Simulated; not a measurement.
## Cost of a DFT run on VO2

```yaml
crystal:
  lattice:
    - [5.2765825302, 0.0, 0.0]
    - [0.0, 4.4559519759, 0.0]
    - [-2.2610036238, 0.0, 4.7961277441]
  atoms:
    - { symbol: V, position: [0.2469631116, 0.0060791173, 0.231990778], spin: 1.0 }
    - { symbol: V, position: [0.7530368884, 0.5060791173, 0.268009222], spin: 1.0 }
    - { symbol: V, position: [0.7530368884, 0.9939208827, 0.768009222], spin: 1.0 }
    - { symbol: V, position: [0.2469631116, 0.4939208827, 0.731990778], spin: 1.0 }
    - { symbol: O, position: [0.1019127625, 0.796204632, 0.8970293757] }
    - { symbol: O, position: [0.8980872375, 0.296204632, 0.6029706243] }
    - { symbol: O, position: [0.8980872375, 0.203795368, 0.1029706243] }
    - { symbol: O, position: [0.1019127625, 0.703795368, 0.3970293757] }
    - { symbol: O, position: [0.401026235, 0.3028517132, 0.0965846983] }
    - { symbol: O, position: [0.598973765, 0.8028517132, 0.4034153017] }
    - { symbol: O, position: [0.598973765, 0.6971482868, 0.9034153017] }
    - { symbol: O, position: [0.401026235, 0.1971482868, 0.5965846983] }
magnetization:
  spin_polarized: true
kpoints:
  mp_grid: { grid: [8, 8, 8] }
scf:
  occupations: { method: fermi_dirac, width: 0.05 }
hamiltonian:
  xc: pbe
  pseudopotentials: { kind: paw }
output:
  forces: true
  stress: true
  populations: true
  efg:
    quadrupole_moments_barn: { V: -0.052, O: -0.02558 }
    contact_densities: true
relax:
  f_tol: 0.02
  max_steps: 60
```

```sh
dft run input.yaml --threads 4 --pin off --max-ram 8192MiB --backend cpu --events-out ev --progress --plain --runs-dir out
```

It runs on 4 threads of AMD EPYC 7B13 (Zen 3) (x86_64; 8 cores open to the job, memory cap 8.0 GiB, no GPU), a shared host with a load of 0.1 a core.

Problem. Estimate the wall time and the peak memory.

Solution. About 2.5 min of wall time (9.7 min of CPU time) and 2.3 GiB. The run holds 100 valence electrons in 64 bands, about 2203 plane waves a k-point and 170 irreducible k-points, and took 45 SCF iterations, over 6 ionic steps. Times on a shared host vary by tens of per cent.
